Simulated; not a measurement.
# P, a cell with some sites substituted

```
CELL_PARAMETERS angstrom
-0.05539 2.04148 2.05328
2.04299 -0.00338 2.00127
2.10387 2.05035 -0.06427
ATOMIC_POSITIONS crystal
P 0.07620 0.96266 0.97945
```

Single point with r2SCAN, no spin polarisation. Cutoff 500 eV, PAW datasets, 7×8×7 (shifted by 0, 0, 0.5 steps) k mesh, gaussian filling (width 0.0218 eV).

Q: What does the stress say?

A: The pressure is -11.5 GPa (compression positive), so with the atoms held at these fractions the cell would first shrink. The principal stresses -15.2, -13.0, -6.4 GPa differ, so its shape would change too.

Q: Is there a gap?

A: It is a metal, with about 0.67 states/eV a cell as the mean within 0.25 eV of the Fermi level, mostly P p (89 %).

Q: Describe some of the short contacts.

A: P–P at 2.86 Å: least valence density 0.23 e/Å³ and ELF 0.36 there. Both are smooth PAW fields, read partly inside the augmentation spheres.

Origin: a cell with some sites substituted, so it need not be a known compound. Caveats: many states at the Fermi level without spin polarisation, so a magnetic state may lie lower; the k mesh is coarse if the cell is a metal.

The run behind this took 9.5 s of wall time on 2 threads (processor not recorded). Launch command: `dft run input.yaml --threads 2 --pin off --max-ram 2560MiB --backend cpu --events-out ev --progress --plain --runs-dir out`. The program was a development build.
